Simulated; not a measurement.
All numbers below come from an electronic-structure code, DFT PBE, scalar-relativistic, plane waves, PAW. Settings: cutoff 420 eV, Γ-centred meshes spaced at most about 0.3 Å⁻¹, and about 0.25 Å⁻¹ or finer for metals (2π included), Gaussian smearing. No spin polarisation.

All energies are static (0 K, no zero-point motion).

**Question.** Which of these relaxed structures of Sn3Te2 is the lowest in energy?
A.

```
Sn Te
1.0
     8.66125    0.00000    0.00000
     0.00000    8.66125    0.00000
     0.00000    0.00000    4.17059
Sn Te
6 4
Direct
  0.14855 0.64855 0.50000
  0.85145 0.35145 0.50000
  0.64855 0.85145 0.50000
  0.35145 0.14855 0.50000
  0.00000 0.00000 0.00000
  0.50000 0.50000 0.00000
  0.33705 0.83705 0.00000
  0.66295 0.16295 0.00000
  0.16295 0.33705 0.00000
  0.83705 0.66295 0.00000
```

B.

```
Sn Te
1.0
     2.06089    1.18986   11.07134
    -2.06089    1.18986   11.07134
     0.00000   -2.37971   11.07134
Sn Te
3 2
Direct
  0.60032 0.60032 0.60032
  0.39968 0.39968 0.39968
  0.00000 0.00000 0.00000
  0.21393 0.21393 0.21393
  0.78607 0.78607 0.78607
```

**Answer.** B. The other, A, lies 37 meV/atom higher. Forms: B R-3m; A P4/mbm. Counting Te atoms around Sn (those within 1.25 times the shortest such distance or 1.15 times the sum of covalent radii; a plus sign parts nearer from farther groups; the shortest distance is added where it is long for a bond; a slash parts the counts of unlike sites): B has Sn 3/6 from 4.6 Å; A has Sn 4/2+4. Both come from invented guesses. The lowest form computed isn't among them: it has space group P4/nmm (No. 129), 31.4 Å³/atom and lies 75 meV/atom below the best shown.

Weakly bound directions are ill-defined at this level, which has no dispersion term (R-3m), and this can change margins and order among such cells. These runs have no spin–orbit coupling, which can matter for Te. Cells relaxed within their symmetry can be saddle points. Some structure types and database cells were kept out of the candidates from the start, so a known form may be missing.
